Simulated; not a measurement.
## C(111) with Br on 25 % of the top atoms and H on the rest: bands and core levels

Wanted: the XPS lines and the band structure of C(111) with Br on 25 % of the top atoms and H on the rest.

Calculated with an electronic-structure code; DFT, PBE, plane-wave PAW, default files, scalar-relativistic.

This is a report of a sequence of runs, with most program output left out.

## (1) Set-up

The cell holds 32 atoms: 1 Br, 7 H and 24 C. Cell: a = 5.044 Å, b = 5.044 Å, c = 21.654 Å, α = 90.0°, β = 90.0°, γ = 60.0°. It derives from C. How the cell was made: terminated face; group: Br; share of top atoms: 0.25; rest: H; oxygen in back bonds: 0; lower face: H. Regions: ad, 4 atoms (1 Br and 3 H); L1, 4 atoms (4 C); L2, 4 atoms (4 C); L3, 4 atoms (4 C); mid, 4 atoms (4 C); rest, 12 atoms (8 C and 4 H). Vacuum lies along c.

## (2) Relaxing the atoms

Levels and vacuum steps follow bond lengths, so the atoms are relaxed first. 12 atoms are held to stand for the bulk. A dipole correction cancels the field between unlike faces.

The input, input.yaml:

```yaml
crystal:
  lattice:
    - [5.044499777, 0.0, 0.0]
    - [2.5222498885, 4.3686649563, 0.0]
    - [0.0, 0.0, 21.6536689229]
  atoms:
    - { symbol: Br, position: [0.0, 0.0, 0.676729148] }
    - { symbol: H, position: [0.5, 0.0, 0.635627568] }
    - { symbol: H, position: [0.0, 0.5, 0.635627568] }
    - { symbol: H, position: [0.5, 0.5, 0.635627568] }
    - { symbol: C, position: [0.0, 0.0, 0.588522387] }
    - { symbol: C, position: [0.5, 0.0, 0.588522387] }
    - { symbol: C, position: [0.0, 0.5, 0.588522387] }
    - { symbol: C, position: [0.5, 0.5, 0.588522387] }
[... 20 atom lines left out ...]
    - { symbol: H, position: [0.0, 0.0, 0.323270852] }
    - { symbol: H, position: [0.5, 0.0, 0.323270852] }
    - { symbol: H, position: [0.0, 0.5, 0.323270852] }
    - { symbol: H, position: [0.5, 0.5, 0.323270852] }
kpoints:
  mp_grid: { grid: [6, 6, 1] }
scf:
  occupations: { method: fermi_dirac, width: 0.02 }
  n_extra_bands: 23
hamiltonian:
  xc: pbe
  pseudopotentials: { kind: paw }
output:
  forces: true
  write_potential: true
  volumetric_format: []
efield:
  axis: 3
  dipole_correction: true
relax:
  f_tol: 0.03
  max_steps: 70
  constraints: [{ sites: [20, 21, 22, 23, 24, 25, 26, 27, 28, 29, 30, 31] }]
```

Started as:

```bash
$ dft run input.yaml --threads 4 --pin off --max-ram 11264MiB --backend cpu --events-out ev --progress --plain --runs-dir out
```

Run time: 41 s. Hardware: 4 threads of Arm Neoverse V1, shared host; peak memory 1.1 GiB; 2.6 min of CPU time.

Step by step:

```tsv
step	energy less that of the first step (eV)	largest force component (eV/Å)
1	0.0000	3.8152
2	-0.4212	1.2294
3	-0.5021	0.3604
4	-0.5083	0.1458
5	-0.5088	0.0099
6	-0.5088	0.0101
```

Forces are held to the 6 operations that the run works with; a distortion that breaks them can't arise in this run.

The atoms that moved most (Å):

```tsv
atom	dx	dy	dz	length
Br1	0.000	0.000	0.134	0.134
H2	0.000	0.000	0.062	0.062
H3	0.000	0.000	0.062	0.062
H4	0.000	0.000	0.062	0.062
C5	0.000	0.000	-0.024	0.024
C9	0.000	0.003	0.019	0.019
C12	0.002	-0.001	0.019	0.019
C11	-0.002	-0.001	0.019	0.019
```

Numbers from this step:

* free energy: -8915.7838 eV
* Fermi energy: 2.585 eV
* symmetry operations: 6
* gap on the k-mesh: 2.745 eV
* ionisation potential, upper face: 5.332 eV
* upper vacuum level less the lowest empty level (Kohn–Sham affinity): 2.588 eV
* ionisation potential, lower face: 3.688 eV

The relaxation ends 16 meV an atom lower, with a largest force component of 0.010 eV/Å on the free atoms.

## (3) Bands by layer

The main run: bands along the zone's path, each state's share in the top and middle regions, the DOS and the planar potential. The cell holds 4 small cells, so the bands are unfolded.

The input, input.yaml:

```yaml
crystal:
  lattice:
    - [5.044499777, 0.0, 0.0]
    - [2.5222498885, 4.3686649563, 0.0]
    - [0.0, 0.0, 21.6536689229]
  atoms:
    - { symbol: Br, position: [0.0, 0.0, 0.6829074713] }
    - { symbol: H, position: [0.4999771069, 4.57861e-05, 0.6384711238] }
    - { symbol: H, position: [4.57861e-05, 0.4999771069, 0.6384711238] }
    - { symbol: H, position: [0.4999771069, 0.4999771069, 0.6384711238] }
    - { symbol: C, position: [0.0, 0.0, 0.587420946] }
    - { symbol: C, position: [0.4997213241, 0.0005573517, 0.5876893803] }
    - { symbol: C, position: [0.0005573517, 0.4997213241, 0.5876893803] }
    - { symbol: C, position: [0.4997213241, 0.4997213241, 0.5876893803] }
[... 20 atom lines left out ...]
    - { symbol: H, position: [0.0, 0.0, 0.323270852] }
    - { symbol: H, position: [0.5, 0.0, 0.323270852] }
    - { symbol: H, position: [0.0, 0.5, 0.323270852] }
    - { symbol: H, position: [0.5, 0.5, 0.323270852] }
kpoints:
  mp_grid: { grid: [6, 6, 1] }
scf:
  occupations: { method: fermi_dirac, width: 0.02 }
  n_extra_bands: 23
hamiltonian:
  xc: pbe
  pseudopotentials: { kind: paw }
output:
  forces: true
  write_potential: true
  volumetric_format: []
  dos:
    projected:
      site_lists:
        adsorbate: [0, 1, 2, 3]
        layer_1: [4, 5, 6, 7]
        layer_2: [8, 9, 10, 11]
        layer_3: [12, 13, 14, 15]
        middle: [16, 17, 18, 19]
        other_layers: [20, 21, 22, 23, 24, 25, 26, 27, 28, 29, 30, 31]
    de: 0.05
    e_range: [-30, 12]
    method: { smearing: { sigma: 0.12, scheme: gaussian } }
  eigenstates:
    kpoints:
      - [0.33333333, -0.33333333, 0.0]
      - [0.25, -0.375, 0.0]
      - [0.16666667, -0.41666667, 0.0]
      - [0.08333333, -0.45833333, 0.0]
      - [0.0, 0.5, 0.0]
      - [-0.08333333, 0.45833333, 0.0]
      # [... 29 more points ...]
      - [0.25, 0.5, 0.0]
      - [0.29166667, -0.41666667, 0.0]
    e_range: [-8.0, 6.0]
    unfold:
      supercell_matrix: [[2, 0, 0], [0, 2, 0], [0, 0, 1]]
      layers:
        axis: 3
        edges: [0.138545, 0.426338, 0.426438, 0.573945, 0.574045, 0.867631]
efield:
  axis: 3
  dipole_correction: true
```

Elapsed: 99 s, on 4 threads; peak memory 1.8 GiB.

This step gave:

```yaml
fermi_energy: 2.580 eV
zero_of_energy: valence-band maximum
share_of_occupied_states_in_no_projected_shell: 0.0036 of the occupied states in the window
ionisation_potential_upper_face: 5.333 eV
upper_vacuum_level_less_the_lowest_empty_level_kohn_sham_affinity: 2.587 eV
```

A(k,E), total over k along the path and E. Zero: valence-band maximum.

Ten even steps from '0' (0.0 eV⁻¹) to '9' (4.6 eV⁻¹), each cell a mean:
```
123200345657985322333333111211
111121141221112334313333332112
000012014212221155332223200000
000000200353224410021000000000
000000020012221001200000000000
000000013100000031000000000000
000000011343234410000000000000
000000000001220000000000000000
000000000000000000000000000000
000000000000000000000000000000
000000000000000000000000000000
000000000004561000000000000000
000000000132014300000000000000
000000112457986453100000000000
011112223464645733421111111110
000012124534146232254100000000
000320043250001451312566420000
002000512400000014022000132200
332336466300000354633433202454
664023233222332213123333440016
320342112000000010100133225453
012331220000000002123321234400
```
Columns: k along the path (Å⁻¹) from 0 to 3.93; rows upwards: E (eV) from -6.32 to 7.08.

A(k,E), top over k along the path and E. Zero: valence-band maximum.

Ten even steps from '_' (0.00 eV⁻¹) to '@' (1.16 eV⁻¹), each cell a mean:
```
__......____..--++++==**%%##==--::----==++==----....::::..__
++==::::::--++++..::::..__..::----++==::::..........::--==++
____......____..**==::----::::--##++::::__........____..____
__________________--##**++++**++..______....________________
______________________::::::..______________________________
____________________________________________________________
..........::------------------==--::::::::..................
______________________..::::________________________________
____________________________________________________________
____________________________________________________________
____________________________________________________________
______________________::----..______________________________
__________________..::..__..::::____________________________
::..........::::::--++##@@%%**--====--::....____________..::
--==++++++++==--==++##++++==**%%==--++==++++********++++==--
........::::..--==++::::..::--::----::==--..__________......
______::..____--::..--______..----..--..::==++++==--________
__..::______==..::::____________..::__::::________::::::____
**==------**==****--..______..::++==++====++----::__::==****
==++--__::::::--::::::--==--::::..--....::--====**++____..==
::..__----::......______________..__..____........--**====::
__..::::--..::..__________________....::--::::....::----____
```
Columns: k along the path (Å⁻¹) from 0 to 3.93; rows upwards: E (eV) from -6.32 to 7.08.

A(k,E), middle over k along the path and E. Zero: valence-band maximum.

Ten even steps from '_' (0.00 eV⁻¹) to '@' (1.91 eV⁻¹), each cell a mean:
```
__......____..====++++##@@%%==::..__....::::........__....__
______________________________..::::..__::::----==--::......
________________________________..::----..--====--__________
______________________________________....__________________
____________________________________________________________
____________________________________________________________
______________________________..____________________________
____________________________________________________________
____________________________________________________________
____________________________________________________________
____________________________________________________________
______________________==####::______________________________
__________________::==--__..++==____________________________
____________..::--==++++##**++==**--..______________________
__________..::..--======%%**--++::--++::____________________
________..::..::======%%--##@@--::::::**++..________________
______--::____==--::##______::++**..::__::**####++--________
__..--______++..::++__________..::**__....______..==--::____
--::::::::**==**++==__________======%%--::::::::..__::--++--
@@**--__----::::==::..::::::....::::..--++==::::::::____::%%
....__====::..::--______________::__..____--++==--..--==++..
__..::::::..::::__________________--__::------::--==++==____
```
Columns: k along the path (Å⁻¹) from 0 to 3.93; rows upwards: E (eV) from -6.32 to 7.08.

A(k,E), bottom over k along the path and E. Zero: valence-band maximum.

Values in eV⁻¹, 12 rows by 16 columns, each cell a mean:
```
0.31 0.58 0.31 0.33 0.42 0.53 0.74 0.59 0.38 0.36 0.44 0.79 0.65 0.42 0.41 0.24
0.01 0.01 0.38 0.30 0.21 0.19 0.18 0.18 0.25 0.29 0.71 0.37 0.26 0.09 0.01 0.01
0.00 0.00 0.01 0.48 0.52 0.12 0.19 0.18 0.10 0.62 0.19 0.01 0.01 0.00 0.00 0.00
0.00 0.00 0.00 0.01 0.32 0.75 0.73 0.76 0.82 0.06 0.01 0.01 0.01 0.00 0.00 0.00
0.00 0.00 0.00 0.00 0.01 0.02 0.07 0.04 0.01 0.01 0.00 0.00 0.00 0.00 0.00 0.00
0.00 0.00 0.00 0.00 0.01 0.01 0.03 0.02 0.01 0.00 0.00 0.00 0.00 0.00 0.00 0.00
0.00 0.00 0.00 0.01 0.02 0.28 0.58 0.59 0.17 0.01 0.00 0.00 0.00 0.00 0.00 0.00
0.00 0.00 0.01 0.10 0.34 0.84 1.07 1.00 0.64 0.31 0.04 0.01 0.01 0.01 0.00 0.00
0.00 0.02 0.22 0.19 0.54 0.64 0.31 0.41 0.66 0.51 0.49 0.40 0.21 0.04 0.01 0.00
0.05 0.22 0.17 0.51 0.56 0.22 0.02 0.05 0.41 0.44 0.42 0.44 0.37 0.46 0.22 0.05
0.82 0.54 0.53 0.69 0.70 0.30 0.32 0.31 0.39 0.64 0.44 0.57 0.70 0.57 0.32 0.72
0.34 0.41 0.65 0.38 0.13 0.02 0.01 0.01 0.03 0.25 0.32 0.37 0.26 0.41 0.90 0.40
```
Columns: k along the path (Å⁻¹) from 0 to 3.93; rows upwards: E (eV) from -6.32 to 7.08.

Peaks of A(k,E) at the labelled points: for each region the eleven nearest the zero at most, each over 6 % of that point's highest, less those above the energy where the solved bands run out; weight and spread sum the levels within three half widths or 0.3 eV, so near peaks share levels. Peaks of the spectral function, the first 40 of 114 rows:

```tsv
point	weight on	E (eV)	A (1/eV)	weight near the peak	rms spread of levels (eV)
K	total	-5.24	6.14	0.958	0
K	total	-4.92	7.686	1.967	0.046
K	total	-4.84	7.867	1.967	0.046
K	total	-4.36	6.098	0.971	0.024
K	total	-2.16	0.896	0.279	0.074
K	total	-2.02	1.079	0.3	0.093
K	total	-1.46	0.904	0.287	0.104
K	total	-1.26	1.045	0.287	0.104
K	total	3.16	1.038	0.164	0
K	total	6.18	2.585	0.652	0.085
K	total	6.36	1.885	0.652	0.085
K	top	-5.24	1.163	0.183	0
K	top	-4.84	1.491	0.301	0.044
K	top	-4.36	2.652	0.434	0.028
K	top	-4.06	0.277	0.464	0.081
K	top	-2.16	0.846	0.268	0.074
K	top	-2.02	1.036	0.287	0.092
K	top	-1.46	0.871	0.277	0.104
K	top	-1.26	1.002	0.277	0.104
K	top	3.16	0.846	0.134	0
K	top	6.18	1.896	0.461	0.084
K	top	6.36	1.242	0.461	0.084
K	middle	-5.24	0.876	0.118	0
K	middle	-4.92	4.387	1.185	0.046
K	middle	-4.84	4.84	1.185	0.046
K	middle	-4.36	1.962	0.309	0.024
K	middle	6.18	0.565	0.136	0.084
K	middle	6.36	0.371	0.136	0.084
K	bottom	-5.24	4.099	0.658	0
K	bottom	-4.92	2.357	0.479	0.039
K	bottom	-4.36	1.48	0.228	0.01
K	bottom	6.36	0.271	0.054	0.077
Γ	total	-4.88	2.987	1.01	0.142
Γ	total	-4.6	3.626	1.01	0.142
Γ	total	-1.98	12.09	2.171	0.045
Γ	total	-1.42	6.098	0.933	0
Γ	total	-1.04	12.72	1.982	0
Γ	total	0	12.76	1.996	0
Γ	total	2.74	5.018	0.782	0
Γ	total	3.12	4.405	0.69	0
```

The DOS has structure finer than the step of the table below, so its rows give means over 1 eV, whole bins alone (the curve runs from -22.2 to 7.75 eV). Peaks (eV: height): total -6.0: 14.9, -4.2: 16.9, -1.8: 13.2, 7.2: 14.8; C 2p -6.0: 12.9, -4.7: 11.8, -4.2: 13.3, -2.8: 9.29; C 2s -15.9: 3.34, -14.5: 4.04, -13.4: 3.44, -9.9: 3.49; H 1s -4.2: 2.23, 5.0: 1.22, 5.8: 1.58, 6.2: 1.00; Br 4p -4.1: 1.08, -1.8: 7.86, 3.1: 2.16.

The DOS by E, zero at the valence-band maximum; means over each step; values in states/eV/cell:

```tsv
E (eV)	total	C 2p	C 2s	H 1s	Br 4p	Br 4s
-21	0.0272	0.00263	0.0234	8.6e-4	4.0e-5	4.0e-5
-20	1.04	0.198	0.806	0.0253	0.00129	0.00155
-19	1.60	0.462	1.07	0.0441	0.00281	0.00616
-18	2.59	0.867	1.60	0.0715	0.00546	0.0198
-17	3.02	1.10	1.77	0.0785	0.00616	0.0529
-16	4.43	1.61	2.47	0.121	0.00944	0.200
-15	4.68	1.54	2.28	0.102	0.00475	0.728
-14	4.25	1.49	2.05	0.124	0.00238	0.566
-13	3.54	1.50	1.78	0.162	0.00497	0.0810
-12	3.51	2.10	1.22	0.143	0.00410	0.0169
-11	6.15	3.90	1.83	0.281	0.0183	0.0683
-10	5.05	3.15	1.57	0.249	0.0201	0.0344
-9	2.49	1.65	0.685	0.127	0.00622	0.00381
-8	7.93	6.04	1.07	0.647	0.0680	0.0439
-7	7.37	5.89	0.825	0.491	0.0959	0.0287
-6	9.68	8.34	0.618	0.543	0.131	0.0145
-5	10.0	8.36	0.557	0.837	0.214	0.0138
-4	11.3	9.30	0.403	0.979	0.569	0.0207
-3	8.63	7.69	0.175	0.353	0.389	3.4e-4
-2	8.56	5.14	0.134	0.314	2.94	3.9e-4
-1	3.67	2.74	0.0582	0.184	0.669	2.1e-4
0	0.449	0.446	3.8e-4	4.7e-5	7.2e-4	0
1	0	0	0	0	0	0
2	7.1e-4	1.8e-4	3.7e-5	1.1e-4	1.1e-4	1.2e-5
3	2.74	1.00	0.222	0.170	0.666	0.0709
4	1.38	0.183	0.0963	0.311	0.00376	5.0e-4
5	3.64	0.596	0.369	0.575	0.00919	0.00100
6	8.90	2.38	1.43	0.928	0.0177	0.00346
7	11.5	4.47	1.56	0.705	0.0244	0.00543
```

This run's widths, added to any smearing of the DOS itself: Gaussian 0.6 eV, Lorentzian 0.1 eV. The intensity by binding energy, zero at the valence-band maximum; values in % of the maximum within 13 eV:

```tsv
binding energy (eV)	21.2 eV	60 eV	1486.7 eV	5414.7 eV	8047.8 eV
-1	0.563	0.510	0.298	0.291	0.295
0	4.64	4.43	0.910	0.813	0.810
1	34.5	28.1	21.1	20.8	20.7
2	94.6	61.9	88.9	88.7	88.7
3	69.1	67.5	15.5	13.9	13.8
4	87.7	87.7	22.8	21.4	21.8
5	75.4	81.3	12.5	10.2	10.4
6	74.8	81.7	11.7	9.30	9.52
7	50.2	56.7	11.0	9.41	10.0
8	52.5	62.7	12.8	11.2	12.1
9	20.3	28.4	7.78	5.66	5.69
10	32.2	46.8	16.2	13.5	14.3
11	27.2	48.9	17.5	15.8	17.5
12	-	27.7	9.57	7.75	8.19
13	-	28.5	15.6	15.4	17.5
14	-	35.0	37.2	57.9	74.1
15	-	40.1	47.4	76.3	98.1
16	-	37.4	25.9	29.2	34.6
17	-	28.2	16.3	14.6	16.0
18	-	20.9	11.7	9.28	9.65
19	-	14.6	8.63	6.45	6.51
20	-	9.68	6.40	4.62	4.57
21	-	0.739	0.494	0.395	0.411
22	-	0.201	0.122	0.119	0.133
```

Maxima picked by a test of local sharpness, so broad peaks and shoulders can be missing; peaks within 0.45 eV of a curve's cut are left out. Valence peaks, by row, the first 40 of 43 rows:

```tsv
photon energy (eV)	binding energy (eV)	height (% of the maximum within 13 eV)	main shell	its share (%)
21.2	10.72	34.32	C 2p	85.65
21.2	10.12	33.68	C 2p	84.56
21.2	7.471	57.4	C 2p	87.76
21.2	5.921	76.5	C 2p	90.68
21.2	4.321	100	C 2p	78.91
21.2	1.871	98.51	Br 4p	60.45
60	18.32	22.97	C 2s	68.79
60	16.82	29.15	C 2s	62.74
60	15.72	41.13	C 2s	58.28
60	14.57	51.83	C 2s	50.39
60	13.42	33.68	C 2s	55.66
60	10.82	51.86	C 2p	61.69
60	10.12	48.8	C 2p	61.33
60	7.571	66.69	C 2p	79.54
60	5.921	83.59	C 2p	88.52
60	4.371	100	C 2p	84.67
60	2.971	67.73	C 2p	90.99
60	1.971	62.13	C 2p	65.94
1487	18.32	13.02	C 2s	91.68
1487	14.67	57.29	Br 4s	64.41
1487	10.87	17.9	C 2s	77.31
1487	10.12	16.91	C 2s	79.51
1487	8.971	7.851	C 2s	85.07
1487	7.621	13.75	C 2s	56.25
1487	5.921	11.91	C 2s	42.24
1487	4.271	26.5	Br 4p	72.39
1487	1.821	100	Br 4p	97.94
5415	18.32	10.04	C 2s	82.94
5415	14.72	90.82	Br 4s	84.88
5415	10.97	15.86	C 2s	59.29
5415	10.12	14.21	C 2s	66.41
5415	7.621	12.17	C 2s	44.38
5415	5.921	9.424	Br 4p	44.82
5415	4.271	24.94	Br 4p	77.81
5415	1.821	100	Br 4p	99.07
8048	18.32	10.3	C 2s	78.48
8048	14.72	116.6	Br 4s	88.58
8048	11.02	17.49	C 2s	51.11
8048	10.17	15.2	C 2s	59.92
8048	7.621	13.18	C 2s	39.76
```

The planar mean, electrostatic potential oscillates, so the rows of the table below give means over windows of 1 Å about each position, cut where the curve ends. Its maxima inside the range that stand out by 2 % of the span (Å: eV): 7.4: -0.0966, 9.4: -1.01, 11.4: -1.08, 13.6: 0.201, 20.4: 5.33. Its minima: 7.1: -1.24, 8.4: -19.9, 10.4: -20.1, 12.4: -20.5, 14.7: -2.59.

From the valence-band maximum. The planar mean, electrostatic potential by z; means over each step:

```tsv
z (Å)	planar mean, electrostatic potential (eV)
0	4.37
1	3.85
2	3.69
3	3.69
4	3.69
5	3.67
6	3.29
7	-0.0922
8	-13.0
9	-8.52
10	-12.3
11	-9.65
12	-11.3
13	-10.1
14	-0.707
15	-0.963
16	4.61
17	5.31
18	5.33
19	5.33
20	5.33
21	5.05
```

[end of part 1 of 2]

[Logs are printed without paths, hosts, clocks, repeated set-up lines and the standing remarks that a program may print on its own settings, such as how far it seeks lower states.]

[Hosts, paths, dates, database ids (printed as entryN), source tags and the programs' standing remarks are cut or masked in the printed files.]

[Maps of the electrostatic potential energy from the program leave out the sawtooth potential of an applied field or a dipole correction, so their vacuum need not be flat; work functions include it.]
